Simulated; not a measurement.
## Sb started on a N site in zincblende AlN, 64 atoms, charge 0

All numbers come from an electronic-structure code (PAW, plane waves, no spin–orbit coupling) at the single k point (¼, ¼, ¼) without its symmetry partners. The atoms were relaxed with PBEsol in a fixed cell; other functionals are single points on those atoms unless said otherwise. The valence top and gap of the host come from its small cell on a dense mesh, with the band extrema sought between the mesh points, lined up by the mean potential, PBEsol gap 3.19 eV, HSE06 gap 4.55 eV.

Cell: a = 8.755 Å, b = 8.755 Å, c = 8.755 Å, α = 90.00°, β = 90.00°, γ = 90.00°.

Nearest atoms after relaxation, from the placed atom (for vacancies from the middle of the vacant sites): Al at 2.34 Å, Al at 2.34 Å, Al at 2.34 Å, Al at 2.34 Å, N at 3.22 Å, N at 3.22 Å, N at 3.22 Å, N at 3.22 Å.

Chemical potentials μ are those of reference phases of the elements at zero temperature by the same functional (the usual solids, diamond for C, grey Sn, and the molecules H2, N2, O2, F2, Cl2, Br2 and S8).

```tsv
functional	E(defect) − E(host) − Σ nμ + q·E_VBM (eV)	monopole (eV)	alignment (eV)	formation energy at E_F = VBM (eV)	moment (μB)	wall time, shared host
PBEsol	9.00	0.00	0.00	9.00	0 (no spin)	22 s on 7 threads of Neoverse-V2 (relaxation)
```

Q: Estimate the formation energy and moment that HSE06 gives on these atoms.

A: 9.19 eV at E_F = VBM, moment 0 (no spin).

HSE06 one-electron levels near the gap (the ten most localised at most), from the host's valence top:

```tsv
level (eV)	spin	filling	atoms sharing it	element of the atom with most weight
-0.12	both	2.00	25.9	spread
-0.11	both	2.00	25.9	spread
-0.06	both	2.00	34.6	spread
0.04	both	2.00	34.4	spread
0.04	both	2.00	34.5	spread
1.86	both	2.00	6.0	Sb
2.07	both	2.00	6.5	Sb
2.07	both	2.00	6.5	Sb
```

All elements are taken at their own reference at once; growth conditions shift these energies, within the limits that competing phases set.

One k point and a cell of this size can leave errors of several tenths of an eV in such numbers.
